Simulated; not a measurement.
SrHI, relaxation

The input file (plane waves):

```yaml
crystal:
  lattice:
    - [4.6174616, 0.09719164, -0.1674475]
    - [0.09719164, 4.31272661, 0.06290837]
    - [-0.32370868, 0.12161322, 8.68835955]
  atoms:
    - { symbol: Sr, position: [0.038161, 0.464014, 0.19513] }
    - { symbol: Sr, position: [0.491497, 0.029419, 0.804969] }
    - { symbol: H, position: [0.036614, 0.04254, 0.992477] }
    - { symbol: H, position: [0.508529, 0.468244, 0.000336] }
    - { symbol: I, position: [0.03713, 0.540352, 0.70273] }
    - { symbol: I, position: [0.49189, 0.001603, 0.297233] }
kpoints:
  mp_grid: { grid: [4, 4, 2], shift: [0.5, 0.0, 0.5] }
magnetization:
  spin_polarized: false
scf:
  occupations: { method: fermi_dirac }
  lower_state_search: "off"
hamiltonian:
  pseudopotentials: { kind: paw }
  xc: r2scan
basis:
  ecutwfc: 500
  fft_grid_basis: typed
relax:
  max_steps: 80
  cell: { p_target: 20.0 }
output:
  forces: true
  stress: true
  eigenvalues: true
  populations: true
  elf: true
  write_potential: true
  volumetric_format: npy
  dos:
    e_range: [-12, 8]
    de: 0.05
    projected: { site_lists: { H: [H], I: [I], Sr: [Sr] } }
  bader: false
checkpoint:
  read: saved_state
```

The command:

```bash
dft run input.yaml --threads 2 --pin off --max-ram 2560MiB --backend cpu --events-out ev --progress --plain --runs-dir out
```

Origin of the cell: a known structure type with other elements, at an estimated volume, so it need not be a known compound.

The smearing width isn't typed, so it takes its default of 0.1 eV.

The saved state is a converged single point of the same cell.

Excerpt of the output:

```
Pseudopotentials: kind: paw
Pseudopotential: Sr, paw, valence charge 10, recommended cutoff 500 eV (meta_gga), Sr.paw
Pseudopotential: H, paw, valence charge 1, recommended cutoff 500 eV (meta_gga), H.paw
Pseudopotential: I, paw, valence charge 17, recommended cutoff 500 eV (meta_gga), I.paw
Functional definition: r2SCAN
  exchange = r2scan_x(k0 = k0, k1 = k1, a1 = a1)
  correlation = r2scan_c
Crystal: 6 atoms, lattice volume = 172.664 Å³
Basis set: ecut = 500 eV, 4387 PW (Γ), exchange–correlation on 144×128×256 points (64 copies of the dense FFT grid, shifted against one another)
Bands: 34, of which v1, the nominal top of the filled ones, is band 28 counted from 1 (27 counted from 0)
Symmetry: 1 space group operations
[… 11 lines left out …]
Initial density: read from a saved state, or passed on in memory by an earlier SCF of this step, an earlier step, the calling program or the single point that the run made first
Functional: x = r2scan, c = r2scan; τ floored in thin density (d = 2e-4 eV/Å³)
SCF iter   1: F=-22204.824907 eV  HF=-22204.822206 eV  Δρ=4.52e-4  dr2=2.59e-4  dr2_τ=1.46e-4
SCF iter   2: F=-22204.825012 eV  HF=-22204.824893 eV  Δρ=2.40e-4  dr2=8.48e-5  dr2_τ=1.95e-5
SCF iter   3: F=-22204.825157 eV  HF=-22204.825154 eV  Δρ=3.74e-5  dr2=3.44e-6  dr2_τ=1.80e-7
SCF iter   4: F=-22204.825158 eV  HF=-22204.825158 eV  Δρ=1.55e-5  dr2=4.38e-7  dr2_τ=3.40e-8
SCF iter   5: F=-22204.825158 eV  HF=-22204.825158 eV  Δρ=3.36e-6  dr2=1.84e-8  dr2_τ=4.57e-9
relax step   1: F+E_penalty+E_count = -22204.825158 eV  Δ(F+E_penalty+E_count) = +0.000e0 eV  max|allowed force component| = 1.908e0 eV/Å  Δτ_max = 0.0000 Å  P = +0.650 GPa  Ω = 172.664 Å³  ( […]
relax step   2: F+E_penalty+E_count = -22205.487195 eV  Δ(F+E_penalty+E_count) = -6.620e-1 eV  max|allowed force component| = 1.404e0 eV/Å  Δτ_max = 0.1325 Å  P = +3.273 GPa  Ω = 152.559 Å³ […]
relax step   3: F+E_penalty+E_count = -22205.483664 eV  Δ(F+E_penalty+E_count) = +3.531e-3 eV  max|allowed force component| = 1.142e0 eV/Å  Δτ_max = 0.1098 Å  P = +8.046 GPa  Ω = 135.178 Å³ […]
relax step   4: F+E_penalty+E_count = -22205.036534 eV  Δ(F+E_penalty+E_count) = +4.471e-1 eV  max|allowed force component| = 7.882e-1 eV/Å  Δτ_max = 0.1346 Å  P = +14.036 GPa  Ω = 121.523 Å³ […]
relax step   5: F+E_penalty+E_count = -22204.421756 eV  Δ(F+E_penalty+E_count) = +6.148e-1 eV  max|allowed force component| = 1.235e-1 eV/Å  Δτ_max = 0.1477 Å  P = +19.493 GPa  Ω = 112.488 Å³ […]
relax step   6: F+E_penalty+E_count = -22204.134393 eV  Δ(F+E_penalty+E_count) = +2.874e-1 eV  max|allowed force component| = 2.582e-1 eV/Å  Δτ_max = 0.0439 Å  P = +21.581 GPa  Ω = 109.224 Å³ […]
relax step   7: F+E_penalty+E_count = -22204.357401 eV  Δ(F+E_penalty+E_count) = -2.230e-1 eV  max|allowed force component| = 2.845e-1 eV/Å  Δτ_max = 0.0816 Å  P = +19.432 GPa  Ω = 110.937 Å³ […]
relax step   8: F+E_penalty+E_count = -22204.330886 eV  Δ(F+E_penalty+E_count) = +2.651e-2 eV  max|allowed force component| = 1.362e-2 eV/Å  Δτ_max = 0.0429 Å  P = +19.955 GPa  Ω = 110.562 Å³ […]
relax step   9: F+E_penalty+E_count = -22204.327219 eV  Δ(F+E_penalty+E_count) = +3.667e-3 eV  max|allowed force component| = 9.594e-4 eV/Å  Δτ_max = 0.0021 Å  P = +19.994 GPa  Ω = 110.532 Å³ […]
relax step  10: F+E_penalty+E_count = -22204.321482 eV  Δ(F+E_penalty+E_count) = +5.737e-3 eV  max|allowed force component| = 8.974e-4 eV/Å  Δτ_max = 0.0000 Å  P = +19.975 GPa  Ω = 110.532 Å³  stress off target by 3.29e-2 GPa […]
SCF 10 converged in 6 iterations: F = -22204.321482 eV  dr2 = 9.67e-12
basis re-selected at this cell: Δ(F+E_penalty+E_count) = +5.737e-3 eV, ΔP = -0.020 GPa vs the last step (what re-selecting the basis moved, of the pressure what is left beyond the Pulay corre […]
SCF converged after 6 iterations
Free energy (F): -22204.321482 eV
Harris-Foulkes:  -22204.321482 eV  (|F-HF|=0.00e0)
Internal energy: -22204.321482 eV  (E = F + TS)
E sigma→0 (E₀):  -22204.321482 eV
Entropy (-TS):   -0.000000 eV (-0.000 meV/atom)
Fermi energy:    12.138861 eV
--- Per-component energies (eV) ---
  E_band       = -752.184952
  E_kinetic    = 918.878918
  E_local      = -4430.417081  (includes V_loc(G=0)·N_el)
  E_nonlocal   = 226.452535
  E_hartree    = 2056.307354
  E_xc         = -597.968685
  E_vxc        = -673.456426  (∫ρ·V_xc dr)
  E_paw        = -15111.113345  (= ΣΔE_a)
  E_vpaw       = -941.587018  (= ΣTr[D̂ρ^β])
  E_aug_tail   = -0.000916  (compensation charges beyond the density's cutoff)
  E_vtau       = 35.330283  (kinetic-family band-sum trace: ∫τ·v_τ [+ j·A + Jᵃ·Aᵃ] dr)
  E_ewald      = -5266.314296
  E_core_change = -0.145967  (= ΣΔE_core)
  E_smearing   = -0.000000  (= −TS)
  Σ components = -22204.321482   (vs F -22204.321482, Δ=0.00e0)
--- Forces (eV/Å), atoms counted from 1 ---
  atom   1  Sr    -0.000046     0.000103    -0.000915
  atom   2  Sr     0.000280    -0.000130     0.000729
  atom   3  H      0.000090     0.000017     0.000290
  atom   4  H     -0.000144    -0.000003    -0.000284
  atom   5  I      0.000031    -0.000091     0.000871
  atom   6  I     -0.000209     0.000102    -0.000795
  max |Σ_I F_I| component: 1.04e-4 eV/Å
--- Stress (GPa, compression-positive) ---
       19.976970      -0.000011       0.001612
       -0.000011      19.979547      -0.001089
        0.001612      -0.001089      19.967455
  P = ⅓ Tr σ = 19.9747 GPa (199.747 kbar)
--- Relaxed structure (9 steps of the walk, 9 accepted, 1 SCFs on fresh bases) ---
  F+E_penalty+E_count = -22204.321482 eV   max|allowed force component| = 8.974e-4 eV/Å   (the final SCF, on the basis selected at the relaxed cell)
  cell:  # Å, volume = 110.5318 Å³
    - [4.080826, 9.545e-5, 0.013078]
    - [-7.803e-5, 4.088225, -0.005229]
    - [-0.021402, 0.008597, 6.625201]
  atoms:
    - { symbol: Sr, position: [0.017313, 0.507689, 0.162628] }
    - { symbol: Sr, position: [0.517289, 0.007702, 0.834999] }
    - { symbol: H, position: [0.017292, 0.007692, 0.998846] }
    - { symbol: H, position: [0.517315, 0.507698, -0.001221] }
    - { symbol: I, position: [0.017295, 0.507702, 0.653320] }
    - { symbol: I, position: [0.517316, 0.007688, 0.344303] }
--- Löwdin populations: 6 sites ---
  site symbol       q [e]
     0     Sr      8.3792
     1     Sr      8.3792
     2      H      1.7176
     3      H      1.7176
     4      I     17.6083
     5      I     17.6083
  spilling = 0.010530 (of n_electrons = 56.000000)
```

The starting structure.

Space group P1 (No. 1); the run's cell has a = 4.622 Å, b = 4.314 Å, c = 8.695 Å, α = 88.41°, β = 94.19°, γ = 87.54°. Shortest distances: H–Sr 2.57 Å, I–Sr 2.90 Å, H–H 2.91 Å, H–I 3.24 Å.

The relaxed structure.

Space group P4/nmm (No. 129); the run's cell has a = 4.081 Å, b = 4.088 Å, c = 6.625 Å, α = 90.00°, β = 90.00°, γ = 90.00°. Shortest distances: H–Sr 2.31 Å, H–H 2.89 Å, H–I 3.07 Å, I–Sr 3.13 Å, I–I 3.54 Å.

* Enthalpy lowered by: 1208.7 meV/atom
* Volume change: -35.98 %
* Final pressure: 19.97 GPa
* Relaxation steps listed: 10

Caveats: no spin-orbit coupling, though heavy elements are present.

It ran for 2.6 min on 2 threads of Arm Neoverse V1, with other jobs on the host, peak memory 0.76 GiB, from a saved density.
